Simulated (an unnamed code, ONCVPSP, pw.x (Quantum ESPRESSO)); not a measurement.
Equation-of-state test of one ONCV potential (W (Z = 74))

ONCVPSP 4.0.1 input, shortened (lines: element, Z, core and valence counts, functional; n l f; lmax; l rc ep ncon nbas qcut; lloc lpopt rc5 dvloc0; l nproj debl; icmod fcfact rcfact), PBE, scalar-relativistic:

```
  W 74.00   10    4        4      upf
    1    0    2.00
    2    0    2.00
    2    1    6.00
    3    0    2.00
    3    1    6.00
    3    2   10.00
    4    0    2.00
    4    1    6.00
    4    2   10.00
    4    3   14.00
    5    0    2.00
    5    1    6.00
    5    2    4.50
    6    0    1.50
    2
    0    1.90    0.00    4    9    5.60
    1    1.55    0.00    4    8    7.00
    2    1.75    0.00    4    8    5.60
    4    5    1.45    4.00
    0    2    2.90
    1    1    1.80
    2    2    1.10
    3    2.75    1.54
```

Crystal test: sc W in pw.x 7.5, no spin, 12³ k-points, Fermi–Dirac smearing 0.01 Ry, cutoffs 80/320 Ry. The lattice is a test structure that the element need not adopt, and mesh and smearing are coarse.

pw.x input:

```
&control
  calculation='scf', prefix='x', pseudo_dir='./', outdir='./tmp', tstress=.true., disk_io='none'
/
&system
  ibrav=0, nat=1, ntyp=1, ecutwfc=80, ecutrho=320, nbnd=15,
  occupations='smearing', smearing='fd', degauss=0.01
/
&electrons
  conv_thr=1e-09, mixing_beta=0.4, electron_maxstep=70
/
ATOMIC_SPECIES
W 1.0 W.UPF
CELL_PARAMETERS angstrom
  2.64664343 0.00000000 0.00000000
  0.00000000 2.64664343 0.00000000
  0.00000000 0.00000000 2.64664343
ATOMIC_POSITIONS crystal
W 0.0000 0.0000 0.0000
K_POINTS automatic
12 12 12 0 0 0
```

```bash
pw.x < W.scf.in > W.scf.out
```

Task: How does the run end?

Result: It converges; the pressure is -6.42 GPa against -2.09 GPa from all-electron LAPW. This is a poor potential for the solid. The log shows:

```
     charge density cutoff     =     320.0000  Ry
     scf convergence threshold =      1.0E-09
     Exchange-correlation= PBE
     number of k points=    84  Fermi-Dirac smearing, width (Ry)=  0.0100
     iteration #  1     ecut=    80.00 Ry     beta= 0.40
     total energy              =    -147.18942944 Ry
     estimated scf accuracy    <       0.04949653 Ry
     iteration #  2     ecut=    80.00 Ry     beta= 0.40
     total energy              =    -147.19118093 Ry
     estimated scf accuracy    <       0.00795682 Ry
     iteration #  3     ecut=    80.00 Ry     beta= 0.40
     total energy              =    -147.19181816 Ry
     estimated scf accuracy    <       0.00081926 Ry
     iteration #  4     ecut=    80.00 Ry     beta= 0.40
     total energy              =    -147.19184949 Ry
     estimated scf accuracy    <       0.00000612 Ry
     iteration #  5     ecut=    80.00 Ry     beta= 0.40
     total energy              =    -147.19185051 Ry
     estimated scf accuracy    <       0.00000062 Ry
     iteration #  6     ecut=    80.00 Ry     beta= 0.40
     total energy              =    -147.19185062 Ry
     estimated scf accuracy    <       0.00000006 Ry
     iteration #  7     ecut=    80.00 Ry     beta= 0.40
     total energy              =    -147.19185061 Ry
     estimated scf accuracy    <       0.00000002 Ry
     iteration #  8     ecut=    80.00 Ry     beta= 0.40
     the Fermi energy is    18.5065 ev
!    total energy              =    -147.19185061 Ry
     estimated scf accuracy    <          2.4E-11 Ry
     smearing contrib. (-TS)   =      -0.00271771 Ry
     The total energy is F=E-TS. E is the sum of the following terms:
     one-electron contribution =     -29.03136424 Ry
     hartree contribution      =      20.78082307 Ry
     xc contribution           =     -27.74835835 Ry
     ewald contribution        =    -111.19023339 Ry
     convergence has been achieved in   8 iterations
          total   stress  (Ry/bohr**3)                   (kbar)     P=      -64.25
     Message from routine punch:
     Nothing written, as per user request (disk_io='none')
```

Time and hardware: one of the runs behind this, made with ONCVPSP, needed 7.6 s of wall time on one thread of AMD EPYC 7R43. Command: `oncvpsp.x < W.dat > W.out`. The host was shared, so the time is rough.
